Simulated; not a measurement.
# SiO2: what a guessed cell relaxes into, part 2 of 2

Where does this trial cell of SiO2 go when cell and atoms are let free?

DFT PBE+D3(BJ), scalar-relativistic, plane waves, PAW. Earlier steps stand in the parts before.

### 4 Final relaxation

The end of the coarse run is made exact in the group found at a tolerance of 0.06 Å and reduced to its primitive cell.

input.yaml

```yaml
crystal:
  lattice:
    - [1.3428855362, 0.7753153258, 4.8759929341]
    - [-1.3428855362, 0.7753153258, 4.8759929341]
    - [0.0, -1.5506306516, 4.8759929341]
  atoms:
    - { symbol: Si, position: [0.5, 0.5, 0.5] }
    - { symbol: O, position: [0.8959627055, 0.8959627055, 0.8959627055] }
    - { symbol: O, position: [0.1040372945, 0.1040372945, 0.1040372945] }
basis:
  ecutwfc: 420
kpoints:
  mp_grid: { grid: [12, 12, 12] }
hamiltonian:
  xc: pbe
  dispersion: d3bj
scf:
  occupations: { method: gaussian, width: 0.02 }
output:
  forces: true
  stress: true
  eigenvalues: true
relax:
  adjacent_minimum: "off"
  f_tol: 0.01
  max_steps: 80
  cell: { stress_tol: 0.05 }
```

The run is started by

```console
dft run input.yaml --threads 1 --pin off --max-ram 2560MiB --backend cpu --events-out ev --progress --plain --runs-dir out
```

The log of the run:

```text
Warning: RAYON_NUM_THREADS=1 ignored (pool sized by the plan → 1); use --threads N
basis.fft_grid_basis auto: the FFT boxes are laid along the combinations [[1, 0, -1], [0, 1, -1], [0, 0, 1]] of the cell's own vectors, 2.686, 2.686 and 5.117 Å long. The dense box has 18×18×36 points. Along the cell's own vectors, as sized, it would have 36×36×36, 4.00 times as many. Of the 12 symmetry operations that the crystal satisfies within crystal.symmetry.tolerance (time reversal apart; of a slab, those that keep its plane) the dense box along the cell's own vectors carries 12, and the one as laid loses 8 of those. basis.fft_grid_basis: typed keeps the cell's own vectors: state it where this run's energies or levels are differenced outside the engine with another run's, or held beside a run that keeps those vectors.
Engine: dft, x86_64-unknown-linux-gnu
Pseudopotentials: kind: paw
Pseudopotential: Si, paw, valence charge 4, recommended cutoff 420 eV (normal), Si.paw
Pseudopotential: O, paw, valence charge 6, recommended cutoff 420 eV (normal), O.paw
Functional definition: PBE
  parameter kappa = 0.804
  parameter beta = 0.06672455060314922
  exchange = pbe_x(kappa = kappa, mu = beta*pi^2/3)
  correlation = pbe_c(beta = beta)
Crystal: 3 atoms, lattice volume = 30.460 Å³
Basis set: ecut = 420 eV, 611 PW (Γ), FFT grids on a1−a3, a2−a3, a3, exchange–correlation on 36×36×72 points (8 copies of the dense FFT grid, shifted against one another)
Bands: 12, of which v1, the nominal top of the filled ones, is band 8 counted from 1 (7 counted from 0)
Symmetry: 12 space group operations
Space group: R-3m (ITA 166), of the structure as read, at distance tolerance 3.1e-5 Å
k-points: 189 of 1728
Non-local potential: Si, projectors of the file, l = 0: 2, l = 1: 2, l = 2: 2
Non-local potential: O, projectors of the file, l = 0: 2, l = 1: 2, l = 2: 1
PAW form: soft (Blöchl's): semilocal exchange-correlation on the pseudo side does not see the compensation charge
PAW one-centre angular grid: Si, 110 points (default); XC on 64 Gauss nodes
PAW one-centre angular grid: O, 110 points (default); XC on 64 Gauss nodes
Initial density: superposition of atomic densities (neutral atoms: chi_scale 0, normalization atom), corrected by the library's trained network
Initial wavefunctions: pseudopotential atomic-orbital guess
Functional: x = pbe(κ = 0.804, μ = 0.2195149727645171), c = pbe(β = 0.06672455060314922)
SCF iter   1: F=—  HF=-1773.645367 eV  |F-HF|=—  |Δ(HF+E_count)|=         —  Δρ=2.52e-3  dr2=2.83e-3  ethr=1.77e-3  ⟨swp⟩=6.8  Hψ=17057  notcnv=0
preconditioner: auto → none  [insulator: Δε(μ)=6.188 eV  Ē_g=18.614 eV  σ=0.020 eV  W_gap=1.00  n_scr=2 (ndim 8)  ℏωp=26.9 eV  f_vac=0.149  D(μ)=0.00/eV (n_scr^D=0)  ε∞_Penn≈3.1]
SCF iter   2: F=—  HF=-1773.645298 eV  |F-HF|=—  |Δ(HF+E_count)|=   6.93e-5  Δρ=1.10e-3  dr2=1.71e-4  ethr=1.77e-5  ⟨swp⟩=2.3  Hψ=5852  notcnv=0
SCF iter   3: F=—  HF=-1773.645438 eV  |F-HF|=—  |Δ(HF+E_count)|=   1.40e-4  Δρ=5.86e-4  dr2=3.23e-5  ethr=1.07e-6  ⟨swp⟩=2.1  Hψ=3726  notcnv=0
SCF iter   4: F=—  HF=-1773.645503 eV  |F-HF|=—  |Δ(HF+E_count)|=   6.51e-5  Δρ=3.22e-4  dr2=2.09e-5  ethr=2.02e-7  ⟨swp⟩=2.5  Hψ=3935  notcnv=0
SCF iter   5: F=—  HF=-1773.645509 eV  |F-HF|=—  |Δ(HF+E_count)|=   5.84e-6  Δρ=6.64e-5  dr2=7.33e-7  ethr=1.31e-7  ⟨swp⟩=2.1  Hψ=3311  notcnv=0
SCF iter   6: F=-1773.645510 eV  HF=-1773.645510 eV  |F-HF|=1.44e-8  |Δ(HF+E_count)|=   7.28e-7  Δρ=9.54e-6  dr2=1.28e-8  ethr=6.25e-10  ⟨swp⟩=7.8  Hψ=13192  notcnv=0
SCF 1 converged in 6 iterations: F = -1773.645510 eV  dr2 = 1.28e-8
relax step   1: F+E_penalty+E_count = -1773.64551007 eV  Δ(F+E_penalty+E_count) = +0.000e0 eV  max|allowed force component| = 2.522e-3 eV/Å  Δτ_max = 0.0000 Å  P = +0.070 GPa  Ω = 30.460 Å³  (6 SCF iters, dr2 threshold 1.00e-7 eV, accepted)
Crystal: 3 atoms, lattice volume = 30.580 Å³
Initial density: handed on by an earlier stage of this run
Initial wavefunctions: those handed on with the density
iter 1 solved again at ethr=4.51e-7 eV; its pass at ethr=3.10e-3 eV (dr2=7.21e-5 eV) is discarded
SCF iter   1: F=—  HF=-1773.644938 eV  |F-HF|=—  |Δ(HF+E_count)|=         —  Δρ=7.21e-4  dr2=5.97e-5  ethr=4.51e-7  ⟨swp⟩=3.0  Hψ=17560  notcnv=0
preconditioner: auto → none  [insulator: Δε(μ)=6.200 eV  Ē_g=18.618 eV  σ=0.020 eV  W_gap=1.00  n_scr=2 (ndim 8)  ℏωp=26.9 eV  f_vac=0.147  D(μ)=0.00/eV (n_scr^D=0)  ε∞_Penn≈3.1]
SCF iter   2: F=—  HF=-1773.644954 eV  |F-HF|=—  |Δ(HF+E_count)|=   1.56e-5  Δρ=3.90e-4  dr2=1.16e-5  ethr=3.73e-7  ⟨swp⟩=2.4  Hψ=3473  notcnv=0
SCF iter   3: F=—  HF=-1773.644956 eV  |F-HF|=—  |Δ(HF+E_count)|=   2.01e-6  Δρ=1.44e-4  dr2=2.61e-6  ethr=7.22e-8  ⟨swp⟩=2.5  Hψ=3407  notcnv=0
SCF iter   4: F=-1773.644956 eV  HF=-1773.644956 eV  |F-HF|=6.32e-9  |Δ(HF+E_count)|=   3.28e-7  Δρ=7.50e-6  dr2=4.39e-9  ethr=9.81e-10  ⟨swp⟩=5.1  Hψ=13133  notcnv=0
SCF 2 converged in 4 iterations: F = -1773.644956 eV  dr2 = 4.39e-9
relax step   2: F+E_penalty+E_count = -1773.64495622 eV  Δ(F+E_penalty+E_count) = +5.539e-4 eV  max|allowed force component| = 5.939e-3 eV/Å  Δτ_max = 0.0036 Å  P = +0.009 GPa  Ω = 30.580 Å³  energy of the carried Pulay correction = -6.360e-4 eV  (4 SCF iters, dr2 threshold 1.57e-7 eV, accepted)
Initial wavefunctions: pseudopotential atomic-orbital guess (no wavefunctions were taken with the density)
iter 1 solved again at ethr=6.92e-7 eV; its pass at ethr=3.10e-3 eV (dr2=1.11e-4 eV) is discarded
SCF iter   1: F=—  HF=-1773.645575 eV  |F-HF|=—  |Δ(HF+E_count)|=         —  Δρ=4.93e-5  dr2=9.05e-8  ethr=6.92e-7  ⟨swp⟩=3.0  Hψ=23647  notcnv=0
eigensolver tolerance schedule: the retry pair's looser diagonalisation over-reported the residual by 1221.38 of it (diagonalisation noise at 0.37 of the residual, at the tolerance the schedule requests for it); recorded, not acted on — ethr = c·dr2/N_el stays at c = 1.0e-1
preconditioner: auto → none  [insulator: Δε(μ)=6.202 eV  Ē_g=18.620 eV  σ=0.020 eV  W_gap=1.00  n_scr=2 (ndim 8)  ℏωp=26.9 eV  f_vac=0.147  D(μ)=0.00/eV (n_scr^D=0)  ε∞_Penn≈3.1]
SCF iter   2: F=—  HF=-1773.645593 eV  |F-HF|=—  |Δ(HF+E_count)|=   1.77e-5  Δρ=2.44e-5  dr2=2.51e-8  ethr=5.66e-10  ⟨swp⟩=3.1  Hψ=4817  notcnv=0
SCF iter   3: F=—  HF=-1773.645593 eV  |F-HF|=—  |Δ(HF+E_count)|=   9.54e-7  Δρ=9.36e-6  dr2=4.24e-9  ethr=1.57e-10  ⟨swp⟩=2.0  Hψ=3283  notcnv=0
SCF iter   4: F=—  HF=-1773.645594 eV  |F-HF|=—  |Δ(HF+E_count)|=   1.37e-7  Δρ=8.64e-7  dr2=1.34e-10  ethr=2.65e-11  ⟨swp⟩=2.0  Hψ=3778  notcnv=0
SCF iter   5: F=-1773.645594 eV  HF=-1773.645594 eV  |F-HF|=4.14e-11  |Δ(HF+E_count)|=  1.62e-10  Δρ=3.19e-7  dr2=1.03e-11  ethr=1.00e-12  ⟨swp⟩=7.9  Hψ=12744  notcnv=0
SCF 3 converged in 5 iterations: F = -1773.645594 eV  dr2 = 1.03e-11
relax step   3: F+E_penalty+E_count = -1773.64559361 eV  Δ(F+E_penalty+E_count) = -6.374e-4 eV  max|allowed force component| = 6.190e-3 eV/Å  Δτ_max = 0.0000 Å  P = +0.049 GPa  Ω = 30.580 Å³  stress off target by 1.17e-1 GPa  SCF on the basis re-selected at this cell (its energy is not comparable with the rows above)  (5 SCF iters)
basis re-selected at this cell: Δ(F+E_penalty+E_count) = -6.374e-4 eV, ΔP = +0.040 GPa vs the last step (what re-selecting the basis moved, of the pressure what is left beyond the Pulay correction that the steps carried, after the strain that the cell walked since its last selection, with what the two solves' SCF thresholds leave and, on support functions, any second-order correction that the steps lacked; it is no measure of the basis error at this ecutwfc). This SCF's stress stands 1.17e-1 GPa from its target on what of the cell is left free (relax.cell.stress_tol is 5.00e-2 GPa) and its largest allowed force component is 6.19e-3 eV/Å (relax.f_tol is 1.00e-2 eV/Å): not within both, so this SCF does not close the relaxation
Crystal: 3 atoms, lattice volume = 30.608 Å³
iter 1 solved again at ethr=2.54e-8 eV; its pass at ethr=3.10e-3 eV (dr2=4.07e-6 eV) is discarded
SCF iter   1: F=—  HF=-1773.645435 eV  |F-HF|=—  |Δ(HF+E_count)|=         —  Δρ=1.65e-4  dr2=3.52e-6  ethr=2.54e-8  ⟨swp⟩=3.3  Hψ=17205  notcnv=0
preconditioner: auto → none  [insulator: Δε(μ)=6.205 eV  Ē_g=18.618 eV  σ=0.020 eV  W_gap=1.00  n_scr=2 (ndim 8)  ℏωp=26.8 eV  f_vac=0.147  D(μ)=0.00/eV (n_scr^D=0)  ε∞_Penn≈3.1]
SCF iter   2: F=—  HF=-1773.645452 eV  |F-HF|=—  |Δ(HF+E_count)|=   1.63e-5  Δρ=9.05e-5  dr2=6.47e-7  ethr=2.20e-8  ⟨swp⟩=2.1  Hψ=3341  notcnv=0
SCF iter   3: F=—  HF=-1773.645452 eV  |F-HF|=—  |Δ(HF+E_count)|=   9.32e-8  Δρ=3.63e-5  dr2=1.40e-7  ethr=4.05e-9  ⟨swp⟩=2.9  Hψ=3570  notcnv=0
SCF iter   4: F=-1773.645452 eV  HF=-1773.645452 eV  |F-HF|=6.89e-11  |Δ(HF+E_count)|=   3.73e-8  Δρ=1.98e-6  dr2=5.52e-10  ethr=2.13e-10  ⟨swp⟩=6.2  Hψ=11528  notcnv=0
SCF 4 converged in 4 iterations: F = -1773.645452 eV  dr2 = 5.52e-10
relax step   4: F+E_penalty+E_count = -1773.64545167 eV  Δ(F+E_penalty+E_count) = +1.419e-4 eV  max|allowed force component| = 2.963e-3 eV/Å  Δτ_max = 0.0007 Å  P = +0.030 GPa  Ω = 30.608 Å³  energy of the carried Pulay correction = -1.495e-4 eV  (4 SCF iters, dr2 threshold 3.40e-8 eV, accepted)
iter 1 solved again at ethr=6.89e-7 eV; its pass at ethr=3.10e-3 eV (dr2=1.10e-4 eV) is discarded
SCF iter   1: F=—  HF=-1773.645613 eV  |F-HF|=—  |Δ(HF+E_count)|=         —  Δρ=1.21e-5  dr2=8.42e-9  ethr=6.89e-7  ⟨swp⟩=3.0  Hψ=23677  notcnv=0
eigensolver tolerance schedule: the retry pair's looser diagonalisation over-reported the residual by 13083.68 of it (diagonalisation noise at an unbounded share of the residual, at the tolerance the schedule requests for it); recorded, not acted on — ethr = c·dr2/N_el stays at c = 1.0e-1
preconditioner: auto → none  [insulator: Δε(μ)=6.206 eV  Ē_g=18.618 eV  σ=0.020 eV  W_gap=1.00  n_scr=2 (ndim 8)  ℏωp=26.8 eV  f_vac=0.147  D(μ)=0.00/eV (n_scr^D=0)  ε∞_Penn≈3.1]
SCF iter   2: F=—  HF=-1773.645629 eV  |F-HF|=—  |Δ(HF+E_count)|=   1.64e-5  Δρ=6.74e-6  dr2=2.81e-9  ethr=5.26e-11  ⟨swp⟩=4.1  Hψ=5934  notcnv=0
SCF iter   3: F=—  HF=-1773.645629 eV  |F-HF|=—  |Δ(HF+E_count)|=   5.20e-9  Δρ=3.30e-6  dr2=4.75e-10  ethr=1.75e-11  ⟨swp⟩=2.5  Hψ=3346  notcnv=0
SCF iter   4: F=—  HF=-1773.645629 eV  |F-HF|=—  |Δ(HF+E_count)|=   1.83e-9  Δρ=1.08e-6  dr2=1.71e-10  ethr=2.97e-12  ⟨swp⟩=2.0  Hψ=3703  notcnv=0
SCF iter   5: F=-1773.645629 eV  HF=-1773.645629 eV  |F-HF|=1.43e-11  |Δ(HF+E_count)|=  4.16e-11  Δρ=2.16e-7  dr2=6.09e-12  ethr=1.00e-12  ⟨swp⟩=5.6  Hψ=13552  notcnv=0
SCF 5 converged in 5 iterations: F = -1773.645629 eV  dr2 = 6.09e-12
relax step   5: F+E_penalty+E_count = -1773.64562896 eV  Δ(F+E_penalty+E_count) = -1.773e-4 eV  max|allowed force component| = 3.029e-3 eV/Å  Δτ_max = 0.0000 Å  P = +0.035 GPa  Ω = 30.608 Å³  stress off target by 4.86e-2 GPa  SCF on the basis re-selected at this cell (its energy is not comparable with the rows above)  (5 SCF iters)
basis re-selected at this cell: Δ(F+E_penalty+E_count) = -1.773e-4 eV, ΔP = +0.005 GPa vs the last step (what re-selecting the basis moved, of the pressure what is left beyond the Pulay correction that the steps carried, after the strain that the cell walked since its last selection, with what the two solves' SCF thresholds leave and, on support functions, any second-order correction that the steps lacked; it is no measure of the basis error at this ecutwfc). This SCF's stress stands 4.86e-2 GPa from its target on what of the cell is left free (relax.cell.stress_tol is 5.00e-2 GPa) and its largest allowed force component is 3.03e-3 eV/Å (relax.f_tol is 1.00e-2 eV/Å): within both
SCF converged after 5 iterations
Free energy (F): -1773.645629 eV
Harris-Foulkes:  -1773.645629 eV  (|F-HF|=1.43e-11)
Internal energy: -1773.645629 eV  (E = F + TS)
E sigma→0 (E₀):  -1773.645629 eV
Fermi energy:    8.215162 eV
--- Per-component energies (eV) ---
  E_band       = -34.137846
  E_kinetic    = 404.938649
  E_local      = -966.759244  (includes V_loc(G=0)·N_el)
  E_nonlocal   = 117.981926
  E_hartree    = 362.289897
  E_xc         = -205.995235
  E_vxc        = -239.694137  (∫ρ·V_xc dr)
  E_paw        = -829.903267  (= ΣΔE_a)
  E_vpaw       = -75.189910  (= ΣTr[D̂ρ^β])
  E_aug_tail   = 0.005067  (compensation charges beyond the density's cutoff)
  E_ewald      = -655.679475
  E_disp       = -0.523946  (pairwise vdW)
  E_smearing   = -0.000000  (= −TS)
  E_closure    = -0.000000  (closes the sum)
  Σ components = -1773.645629   (vs F -1773.645629, Δ=0.00e0)
--- Forces (eV/Å), atoms counted from 1 ---
  atom   1  Si    -0.00000000    -0.00000000    -0.00000000
  atom   2  O      0.00000000    -0.00000000     0.00302900
  atom   3  O      0.00000000     0.00000000    -0.00302900
  max |Σ_I F_I| component: 1.30e-18 eV/Å
--- Stress (GPa, compression-positive) ---
        0.028554       0.000000      -0.000000
        0.000000       0.028554       0.000000
       -0.000000       0.000000       0.048616
  P = ⅓ Tr σ = 0.0352 GPa (0.352 kbar)
--- Band table (eV; the first three rows and the last of 189) ---
  k-point 0: bands = ["-16.2719", "-12.4491", "-0.0587", "2.8977", "2.8977", "3.9477", "3.9477", "4.7259", "11.3178", "13.4799", "17.6914", "18.4219"]
  k-point 1: bands = ["-16.1496", "-12.4012", "0.0112", "2.2352", "2.7176", "3.5504", "3.9636", "4.9102", "11.7860", "13.8677", "17.1243", "18.6517"]
  k-point 2: bands = ["-15.7922", "-12.2760", "0.1350", "0.8803", "2.3109", "2.6997", "3.9357", "5.0708", "12.8013", "14.6388", "16.5221", "19.2402"]
  k-point 188: bands = ["-16.2380", "-12.5398", "0.6150", "2.8795", "2.8795", "3.7549", "3.9702", "3.9702", "12.1839", "13.3047", "16.7726", "18.4129"]
--- Relaxed structure (3 steps of the walk, 3 accepted, 2 SCFs on fresh bases) ---
  F+E_penalty+E_count = -1773.64562896 eV   max|allowed force component| = 3.029e-3 eV/Å   (the final SCF, on the basis selected at the relaxed cell)
  cell:  # Å, volume = 30.6076 Å³
    - [1.3427605938016882, 0.7752431902886264, 4.9005042817538]
    - [-1.3427605938016882, 0.7752431902886264, 4.9005042817538]
    - [8.903131613514972e-19, -1.5504863805772529, 4.9005042817538]
  atoms:
    - { symbol: Si, position: [0.5, 0.5, 0.5] }
    - { symbol: O, position: [0.8956706934166029, 0.8956706934166029, 0.8956706934166029] }
    - { symbol: O, position: [0.10432930658339722, 0.10432930658339722, 0.10432930658339722] }
```

Run time: 32 s. Hardware: 1 thread of AMD EPYC 7R43 (Zen 3), shared host; peak memory 0.4 GiB.

Step by step:

| step | E - E(step 1) (eV/cell) | largest force component (eV/Å) | pressure (GPa) | volume (Å³) |
| --- | --- | --- | --- | --- |
| 1 | 0.0000 | 0.0025 | 0.07 | 30.46 |
| 2 | 0.0006 | 0.0059 | 0.01 | 30.58 |
| 3 | -0.0001 | 0.0062 | 0.05 | 30.58 |
| 4 | 0.0001 | 0.0030 | 0.03 | 30.61 |
| 5 | -0.0001 | 0.0030 | 0.04 | 30.61 |

Step 1 is the start. Steps 3, 5 each repeat the geometry before them on a plane-wave basis chosen anew, so the energy can jump there without any move.

Lengths and angles in the start's conventional setting:

|  | before | after | change |
| --- | --- | --- | --- |
| a (Å) | 2.686 | 2.686 | 0.0 % |
| b (Å) | 2.686 | 2.686 | 0.0 % |
| c (Å) | 14.628 | 14.702 | +0.5 % |
| volume (Å³/atom) | 10.15 | 10.20 | +0.5 % |
| shortest distance (Å) | 1.801 | 1.801 | 0.0 % |
| space group (0.01 Å) | R-3m | R-3m | same |

Forces and stress were held to the start's 12 operations: a distortion of lower symmetry was not tested.

### 5 What came out

The summary covers parts 1 to 2. Changes of volume or cell count from the first structure of part 1.

```
                                                              quantity                                                                        value
                                symmetry at the end (tolerance 0.02 Å)                                                   space group R-3m (No. 166)
                                                     conventional cell  a = 2.686 Å, b = 2.686 Å, c = 14.702 Å, α = 90.00°, β = 90.00°, γ = 120.00°
                                                                volume                                                                10.20 Å³/atom
energy over the elements (uncorrected; H, N, O, F and Cl as molecules)                                                                -2.53 eV/atom
                                                       gap on the mesh                                                                      6.21 eV
```

What this shows: The space group R-3m (No. 166) is kept, and the volume per atom grows by 18.2 % from the first guess. It lies below the elements, which doesn't yet make it stable: competing phases were not computed in this session. No finished test with a distortion of lower symmetry is shown, so the end may be a saddle point.
